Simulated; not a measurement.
An input:

```yaml
crystal:
  lattice:
    - [4.9756623956, 0.0, 0.0]
    - [-2.4878311978, 4.3090500353, 0.0]
    - [0.0, 0.0, 16.2505133842]
  atoms:
    - { symbol: Rb, position: [0.0, 0.0, 0.0] }
    - { symbol: Rb, position: [0.0, 0.0, 0.5] }
    - { symbol: Rb, position: [0.3333333333, 0.6666666667, 0.25] }
    - { symbol: Rb, position: [0.6666666667, 0.3333333333, 0.75] }
hamiltonian:
  xc: pbe
  pseudopotentials:
    kind: paw
    paw:
      Rb: "pseudopotentials/Rb.paw"
basis:
  ecutwfc: 420
  fft_grid_basis: typed
kpoints:
  mp_grid: { grid: [7, 7, 2], shift: [0, 0, 0] }
magnetization:
  spin_polarized: false
scf:
  occupations: { method: fermi_dirac, width: 0.1 }
relax:
  max_steps: 60
  f_tol: 0.01
  cell: {}
```

and its output:

```
Engine: dft, x86_64-unknown-linux-gnu
Pseudopotentials: kind: paw
Pseudopotential: Rb, paw, valence charge 9, recommended cutoff 420 eV (normal) 
Functional definition: PBE
  parameter kappa = 0.804
  parameter beta = 0.06672455060314922
  exchange = pbe_x(kappa = kappa, mu = beta*pi^2/3)
  correlation = pbe_c(beta = beta)
Crystal: 4 atoms, lattice volume = 348.417 Å³
Basis set: ecut = 420 eV, 6817 PW (Γ), exchange–correlation on 72×72×240 points (8 copies of the dense FFT grid, shifted against one another)
Bands: 22, of which v1, the nominal top of the filled ones, is band 18 counted from 1 (17 counted from 0)
Symmetry: 24 space group operations
Space group: P63/mmc (ITA 194), of the structure as read, at distance tolerance 7.0e-5 Å
k-points: 16 of 98
Non-local potential: Rb, projectors of the file, l = 0: 3, l = 1: 2, l = 2: 2
PAW form: soft (Blöchl's): semilocal exchange-correlation on the pseudo side does not see the compensation charge
PAW one-centre angular grid: Rb, 110 points (default); XC on 64 Gauss nodes
Initial density: superposition of atomic densities (neutral atoms: chi_scale 0, normalization atom), corrected by the library's trained network
Initial wavefunctions: pseudopotential atomic-orbital guess
Functional: x = pbe(κ = 0.804, μ = 0.2195149727645171), c = pbe(β = 0.06672455060314922)
SCF iter   1: F=—  HF=-13069.458389 eV  |F-HF|=—  |Δ(HF+E_count)|=         —  Δρ=2.16e-4  dr2=2.46e-4  ethr=1.77e-3  ⟨swp⟩=7.2  Hψ=1670  notcnv=0
SCF iter   2: F=—  HF=-13069.458636 eV  |F-HF|=—  |Δ(HF+E_count)|=   2.47e-4  Δρ=1.49e-4  dr2=1.43e-4  ethr=6.84e-7  ⟨swp⟩=3.3  Hψ=1044  notcnv=0
SCF iter   3: F=—  HF=-13069.458648 eV  |F-HF|=—  |Δ(HF+E_count)|=   1.21e-5  Δρ=6.45e-5  dr2=5.34e-5  ethr=3.96e-7  ⟨swp⟩=1.8  Hψ=388  notcnv=0
SCF iter   4: F=—  HF=-13069.458576 eV  |F-HF|=—  |Δ(HF+E_count)|=   7.22e-5  Δρ=2.53e-5  dr2=5.16e-6  ethr=1.48e-7  ⟨swp⟩=2.0  Hψ=425  notcnv=0
SCF iter   5: F=—  HF=-13069.458577 eV  |F-HF|=—  |Δ(HF+E_count)|=   7.47e-7  Δρ=1.30e-5  dr2=8.72e-7  ethr=1.43e-8  ⟨swp⟩=2.4  Hψ=500  notcnv=0
SCF iter   6: F=—  HF=-13069.458577 eV  |F-HF|=—  |Δ(HF+E_count)|=   2.62e-7  Δρ=7.96e-6  dr2=3.46e-7  ethr=2.42e-9  ⟨swp⟩=1.8  Hψ=391  notcnv=0
SCF iter   7: F=—  HF=-13069.458577 eV  |F-HF|=—  |Δ(HF+E_count)|=   8.91e-9  Δρ=4.89e-6  dr2=1.29e-7  ethr=9.60e-10  ⟨swp⟩=1.1  Hψ=353  notcnv=0
SCF iter   8: F=-13069.458577 eV  HF=-13069.458577 eV  |F-HF|=9.11e-9  |Δ(HF+E_count)|=   1.05e-8  Δρ=2.74e-6  dr2=3.50e-8  ethr=2.78e-10  ⟨swp⟩=4.0  Hψ=1229  notcnv=0
SCF 1 converged in 8 iterations: F = -13069.458577 eV  dr2 = 3.50e-8
...
relax step   4: F+E_penalty+E_count = -13069.46695932 eV  Δ(F+E_penalty+E_count) = -1.449e-5 eV  max|allowed force component| = 1.937e-17 eV/Å  Δτ_max = 0.0000 Å  P = +0.007 GPa  Ω = 365.145 Å³  stress off target by 1.58e-2 GPa  SCF on the basis re-selected at this cell (its energy is not comparable with the rows above)  (6 SCF iters)
basis re-selected at this cell: Δ(F+E_penalty+E_count) = -1.449e-5 eV, ΔP = +0.000 GPa vs the last step (what re-selecting the basis moved, of the pressure what is left beyond the Pulay correction that the steps carried, after the strain that the cell walked since its last selection, with what the two solves' SCF thresholds leave and, on support functions, any second-order correction that the steps lacked; it is no measure of the basis error at this ecutwfc). This SCF's stress stands 1.58e-2 GPa from its target on what of the cell is left free (relax.cell.stress_tol is 5.00e-2 GPa) and its largest allowed force component is 1.94e-17 eV/Å (relax.f_tol is 1.00e-2 eV/Å): within both
SCF converged after 6 iterations
Free energy (F): -13069.466959 eV
Harris-Foulkes:  -13069.466959 eV  (|F-HF|=5.46e-12)
Internal energy: -13069.353394 eV  (E = F + TS)
E sigma→0 (E₀):  -13069.410176 eV
Entropy (-TS):   -0.113566 eV (-28.391 meV/atom)
Fermi energy:    1.929996 eV
--- Per-component energies (eV) ---
  E_band       = -476.095946
  E_kinetic    = 762.997635
  E_local      = -2837.640735  (includes V_loc(G=0)·N_el)
  E_nonlocal   = 694.322408
  E_hartree    = 796.354686
  E_xc         = -516.991403
  E_vxc        = -540.593574  (∫ρ·V_xc dr)
  E_paw        = -10472.077383  (= ΣΔE_a)
  E_vpaw       = -147.891031  (= ΣTr[D̂ρ^β])
  E_aug_tail   = -0.000004  (compensation charges beyond the density's cutoff)
  E_ewald      = -1496.318597
  E_smearing   = -0.113566  (= −TS)
  E_closure    = 0.000000  (closes the sum)
  Σ components = -13069.466959   (vs F -13069.466959, Δ=0.00e0)
--- Forces (eV/Å), atoms counted from 1 ---
  atom   1  Rb    -0.00000000     0.00000000    -0.00000000
  atom   2  Rb    -0.00000000    -0.00000000     0.00000000
  atom   3  Rb     0.00000000    -0.00000000     0.00000000
  atom   4  Rb     0.00000000     0.00000000     0.00000000
  max |Σ_I F_I| component: 1.16e-18 eV/Å
--- Stress (GPa, compression-positive) ---
        0.002492       0.000000       0.000000
       -0.000000       0.002492       0.000000
        0.000000       0.000000       0.015777
  P = ⅓ Tr σ = 0.0069 GPa (0.069 kbar)
--- Band table (eV; the first three rows and the last of 16) ---
  k-point 0: bands = ["-26.9678", "-26.9662", "-26.9659", "-26.9642", "-11.1028", "-11.0583", "-11.0575", "-11.0237", "-11.0237", "-11.0177", "-11.0177", "-11.0176", "-11.0176", "-11.0119", "-11.0116", "-11.0116", "-0.0386", "0.6202", "0.6206", "2.0379", "2.5558", "4.1943"]
  k-point 1: bands = ["-26.9673", "-26.9673", "-26.9648", "-26.9648", "-11.0898", "-11.0898", "-11.0255", "-11.0255", "-11.0219", "-11.0219", "-11.0219", "-11.0219", "-11.0133", "-11.0133", "-11.0133", "-11.0133", "0.1320", "0.1320", "1.3542", "1.3542", "3.2861", "3.2861"]
  k-point 2: bands = ["-26.9672", "-26.9657", "-26.9654", "-26.9639", "-11.0969", "-11.0604", "-11.0599", "-11.0371", "-11.0285", "-11.0280", "-11.0275", "-11.0249", "-11.0210", "-11.0209", "-11.0140", "-11.0140", "0.1634", "0.8091", "0.8095", "2.2567", "2.6197", "4.1966"]
  k-point 15: bands = ["-26.9635", "-26.9635", "-26.9629", "-26.9629", "-11.0860", "-11.0860", "-11.0825", "-11.0825", "-11.0642", "-11.0642", "-11.0567", "-11.0567", "-11.0405", "-11.0405", "-11.0312", "-11.0312", "2.2113", "2.2113", "2.9840", "2.9840", "3.1083", "3.1083"]
--- Relaxed structure (3 steps of the walk, 3 accepted, 1 SCFs on fresh bases) ---
  F+E_penalty+E_count = -13069.46695932 eV   max|allowed force component| = 1.937e-17 eV/Å   (the final SCF, on the basis selected at the relaxed cell)
  cell:  # Å, volume = 365.1452 Å³
    - [5.037078131071138, 0.0, 0.0]
    - [-2.518539065535569, 4.362237622354648, 0.0]
    - [0.0, 0.0, 16.617955272500833]
  atoms:
    - { symbol: Rb, position: [-8.357689660698677e-35, -1.0102932454926208e-34, 8.255929237552216e-37] }
    - { symbol: Rb, position: [2.716427679926038e-36, -7.681953249137439e-35, 0.49999999999999994] }
    - { symbol: Rb, position: [0.33333333333333326, 0.6666666666666666, 0.24999999999999997] }
    - { symbol: Rb, position: [0.6666666666666666, 0.33333333333333326, 0.7499999999999999] }
```

Launched by

```sh
dft run input.yaml --threads 1 --pin off --max-ram 3584MiB --backend cpu --events-out ev --progress --plain --runs-dir out
```

On 1 thread of Intel(R) Xeon(R) Platinum 8259CL CPU @ 2.50GHz (Skylake/Cascade Lake) (shared host) this took about 28 s of wall time and 28 s of CPU time.
